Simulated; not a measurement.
# Collinear states of TiCl₂

These are results of an electronic-structure code, DFT PBE+U, scalar-relativistic, plane waves, PAW, not measurements.

```
Ti Cl
1.0
     6.08570    0.00000    0.00000
     0.00000    6.08570    0.00000
     0.00000    0.00000    4.01777
Ti Cl
2 4
Direct
  0.00000 0.00000 0.00000
  0.50000 0.50000 0.50000
  0.30413 0.30413 0.00000
  0.69587 0.69587 0.00000
  0.80413 0.19587 0.50000
  0.19587 0.80413 0.50000
```

| Quantity | Value |
| --- | --- |
| plane-wave cutoff | 420 eV |
| Γ-centred k-mesh | 4×4×6 |
| occupation rule | Gaussian smearing, 0.02 eV |
| U_eff on Löwdin-orthogonalised atomic d orbitals | Ti 4 eV |
| list of starting moments (μB, in atom order) | 1 1 0 0 0 0 |
| check for lower electronic states after the SCF | on |

All runs keep this geometry, which stands near equilibrium for the lowest state (largest force there 0.002 eV/Å, pressure 0.0 GPa; forces reach 0.09 eV/Å in another state) and needn't be a stable compound; relaxing each order can shift differences of a few meV. Signs run over the atoms with starting moments. The large starts are 2.5 2.5 0 0 0 0 μB. The small starts are 0.5 0.5 0 0 0 0 μB. Site moments are spin moments in atom-centred spheres that scale with the neighbour distance. The states are those that the runs reached from these starts; a lower one can exist.

Task: Starts tried: no spin; ferromagnetic; large parallel starting moments; antiferromagnetic in the cell, signs +-; small parallel starting moments. Which state comes out lowest, and what are the moments?

Result: The lowest state is ferromagnetic, reached from the start “ferromagnetic” and the start “large parallel starting moments” and the start “small parallel starting moments”, with site moments (μB) Ti +1.62 (×2).

```csv
start,ends,energy above lowest (meV/atom),site moments (μB),gap on mesh (eV),P (GPa)
no spin,non-magnetic,507,none over 0.05,2.36,-1.4
ferromagnetic,ferromagnetic,0.00,Ti +1.62 (×2),3.44,0.0
large parallel starting moments,ferromagnetic,0.00,Ti +1.62 (×2),3.44,0.0
"antiferromagnetic in the cell, signs +-",antiferromagnetic,3.55,"Ti +1.61, Ti -1.61",3.46,0.1
small parallel starting moments,ferromagnetic,0.00,Ti +1.62 (×2),3.44,0.0
```

Cost: 5 runs of about 17 core-minutes in all, on Intel Xeon Processor @ 2.50GHz (Skylake/Cascade Lake) (shared hosts).